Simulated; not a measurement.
What DFT gives for SiB$_{2}$Mo$_{5}$

```
CELL_PARAMETERS angstrom
-0.04066 6.01236 -0.01453
5.95605 -0.04066 -0.01006
2.96694 2.99920 -5.50688
ATOMIC_POSITIONS crystal
Mo 0.77758 0.28045 0.71408
Mo 0.32773 0.50748 0.69677
Mo 0.49485 0.98865 0.73340
Mo 0.95575 0.80219 0.74941
Mo 0.71648 0.52759 0.30533
Mo 0.16436 0.66499 0.30447
Mo 0.04841 0.19075 0.26317
Mo 0.53103 0.02404 0.28856
Mo 0.00756 0.00212 0.99650
Mo 0.50373 0.51461 0.99254
B 0.86372 0.37093 0.00271
B 0.34628 0.12608 0.01140
B 0.16665 0.61213 0.99208
B 0.61096 0.89914 0.98574
Si 0.24320 0.26451 0.50620
Si 0.76990 0.75444 0.47955
```

The numbers come from plane-wave PAW DFT: PBE, no spin polarisation, 420 eV, 4×4×4 (shifted by 0.5, 0, 0 steps) k points, fermi-dirac occupations (width 0.1 eV). Nothing was relaxed.

- Contacts: B–B at 2.10 Å: least valence density 0.48 e/Å³ and ELF 0.61 there. Mo–Mo at 2.34 Å: least valence density 0.84 e/Å³ and ELF 0.40 there. Mo–B at 2.03 Å is left out, since its least density falls inside a PAW sphere. Mo–Si at 2.26 Å is left out, since its least density falls inside a PAW sphere. These are pseudo-fields; inside the PAW spheres they differ from the all-electron ones.
- At the Fermi level: It is a metal, with about 8.7 states/eV a cell as the mean within 0.25 eV of the Fermi level, mostly Mo d (88 %).
- Stress: The pressure is 18.9 GPa (compression positive), so with the atoms held at these fractions the cell would first expand; the forces are large, so a full relaxation may end otherwise. The principal stresses 15.4, 16.1, 25.1 GPa differ, so its shape would change too.
- Formation energy: -0.16 eV an atom against the elements' usual phases (free molecules for gases, crystals otherwise, with no correction for O₂ or N₂), so it is bound against them; other compounds may still compete. Relaxing would lower it.

Origin: a strained cell with displaced atoms, so it need not be a known compound. Caveats: the k mesh is coarse if the cell is a metal; atoms or cell far from equilibrium.

Cost: the run behind this (16 atoms in its input) took 89 s of wall time on 2 threads (processor not recorded). The command was `dft run input.yaml --threads 2 --pin off --max-ram 2560MiB --backend cpu --events-out ev --progress --plain --runs-dir out`. The program was a development build.
